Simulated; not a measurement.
All numbers below come from DFT PBE, scalar-relativistic, plane waves, PAW. Settings: cutoff 420 eV, Γ-centred meshes spaced at most about 0.3 Å⁻¹ (2π included), Gaussian smearing. No spin polarisation in the final relaxations.

Temperature and zero-point effects are left out. All come from trial cells, and lower structures may exist.

Task: Order these relaxed structures of CaZrS3 by energy, lowest first, with the energy over the lowest of them.
A.

Space group Amm2 (No. 38). a = 4.395 Å, b = 5.121 Å, c = 12.779 Å, α = 90.00°, β = 90.00°, γ = 90.00°
```
atom  site  symmetry       x       y       z
  Ca    2a       mm2  0.0000  0.5000  0.2215
  Zr    2b       mm2  0.5000  0.0000  0.0450
   S    2a       mm2  0.0000  0.0000  0.1436
   S    2b       mm2  0.5000  0.5000  0.3615
   S    2b       mm2  0.5000  0.5000  0.0736
```

B.

Space group Pm-3m (No. 221). a = 4.979 Å, b = 4.979 Å, c = 4.979 Å, α = 90.00°, β = 90.00°, γ = 90.00°
```csv
atom,site,symmetry,x,y,z
Ca,1b,m-3m,0.5000,0.5000,0.5000
Zr,1a,m-3m,0.0000,0.0000,0.0000
S,3d,4/mm.m,0.5000,0.0000,0.0000
```

C.

Space group P4mm (No. 99). a = 4.872 Å, b = 4.872 Å, c = 5.659 Å, α = 90.00°, β = 90.00°, γ = 90.00°
```
atom  site  symmetry       x       y       z
  Ca    1a       4mm  0.0000  0.0000  0.8988
  Zr    1b       4mm  0.5000  0.5000  0.5256
   S    2c      2mm. 0.0000  0.5000  0.6515
   S    1b       4mm  0.5000  0.5000  0.1145
```

Result: A (0 meV/atom), C (81 meV/atom), B (190 meV/atom). Forms: A Amm2; C P4mm; B cubic perovskite type, Pm-3m. Counting S atoms around Ca and Zr (those within 1.25 times the shortest such distance or 1.15 times the sum of covalent radii; a plus sign parts nearer from farther groups; the shortest distance is added where it is long for a bond): A has Ca 6, Zr 5; C has Ca 4, Zr 1+4; B has Ca 12 from 3.5 Å, Zr 6.

Cells relaxed within their symmetry can be saddle points. The Amm2 cell of CaZrS3 came from shaking the P4mm one. Some candidate types were left out of the draw beforehand, so a known form may be missing.

Run times: 3 of the runs behind this (PBE cell relaxation; inputs of 5 atoms) needed 29 to 47 s of wall time each, on one thread of Arm Neoverse V1. Launch command: `dft run input.yaml --threads 1 --pin off --max-ram 2560MiB --backend cpu --events-out ev --progress --plain --runs-dir out`. The hosts were shared, and the program was a development build.
